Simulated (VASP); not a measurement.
The system is MgSe.

```
Mg Se
1.0
     4.18033    0.00000    0.00000
     0.00000    5.91188    0.00000
     0.00000    0.00000    4.22084
Mg Se
2 2
Direct
  0.00000 0.00000 0.00000
  0.50000 0.50000 0.50000
  0.00000 0.25000 0.50000
  0.50000 0.75000 0.00000
```

The cell comes from a database or a generator and needn't be the stable form of this composition.

```yaml
Program: VASP 6.6.1
Task: relaxation of cell and atoms
Functional: LDA
Potentials_or_basis: VASP PAW LDA potentials, release 64 (Mg, Se)
Cutoff: 600 eV
k_mesh: 6 × 4 × 6
Occupations: gaussian, width 0.02 eV
Spin: no spin polarisation
```

At the start: pressure -1.6 GPa; volume 26.08 Å³/atom.

Q: Where does the relaxation end?

A: Over 5 steps the energy falls by 3.9 meV/atom and the volume is 25.45 Å³/atom (-2.4 %); space group Imm2 (No. 44, to 0.05 Å).

The path:
| step | energy change (eV) | largest force (eV/Å) | pressure (GPa) | volume (Å³) |
| --- | --- | --- | --- | --- |
| 1 | 0.0000 | 0.0520 | -1.58 | 104.31 |
| 2 | -0.0128 | 0.0625 | -0.83 | 102.66 |
| 3 | -0.0132 | 0.0876 | -0.69 | 102.34 |
| 4 | -0.0146 | 0.0554 | -0.60 | 102.14 |
| 5 | -0.0155 | 0.0039 | -0.44 | 101.79 |

Final structure:
```
Mg Se
1.0
     4.18033    0.00000    0.00000
     0.00000    5.91188    0.00000
     0.00000    0.00000    4.11881
Mg Se
2 2
Direct
  0.00000 0.99849 0.00000
  0.50000 0.49849 0.50000
  0.00000 0.25151 0.50000
  0.50000 0.75151 0.00000
```

Run time: the LDA cell relaxation behind this (4 atoms in its input) took 68 s of wall time on one MPI rank of Intel Xeon 6975P-C (Granite Rapids). The command was `mpirun -np 1 vasp_std > vasp.out`. The host was shared with other jobs, which can slow a run.
